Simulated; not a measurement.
**NbW: convergence with scf exx energy threshold**

Input of the first run (scf exx energy threshold 0.01); the others differ in this setting and in those tied to it:

Contents of input.yaml:

```yaml
crystal:
  lattice:
    - [2.80065031, 0.0, 0.0]
    - [-1.40032515, 2.42543431, 0.0]
    - [0.0, 0.0, 3.9932808]
  atoms:
    - { symbol: Nb, position: [0.33333333, 0.66666667, 0.0] }
    - { symbol: W, position: [0.66666667, 0.33333333, 0.5] }
hamiltonian:
  xc: hse06
  pseudopotentials: { kind: paw }
kpoints:
  mp_grid: { grid: [6, 6, 4] }
scf:
  occupations: { method: cold, width: 0.05 }
  exx: { energy_threshold: 0.01 }
output:
  forces: true
  stress: true
  eigenvalues: true
```

Potentials or basis: built-in PAW.

Run with:

```bash
$ dft run input.yaml --threads 2 --pin off --max-ram 5632MiB --backend cpu --events-out ev --progress --plain --runs-dir out
```

The cell was built by a generator and needn't be a form met in nature.

Hardware: 2 threads of Arm Neoverse V1, on a shared host.

```
scf exx energy threshold  energy less the tightest run, at zero smearing (meV/atom)  SCF cycles  CPU time (s)  peak memory (GiB)
                    0.01                                                       0.00          18            29               0.85
                   0.001                                                       0.00          18            30               0.85
                  0.0001                                                       0.00          18            30               0.85
                   1e-05                                                       0.00          18            29               0.85
                   1e-06                                                       0.00          18            29               0.85
                   1e-07                                                       0.00          19            29               0.85
```

Against the tightest run, the energy stays within 1 meV/atom from 0.01 on. The tightest run that finished is the yardstick and may itself not be fully converged.

Caveat, for the tightest run too: the k mesh is coarse (spacing up to 0.43 Å⁻¹), so the values aren't converged, least of all with exact exchange. The run has no spin-orbit coupling, so splittings on W are missing.
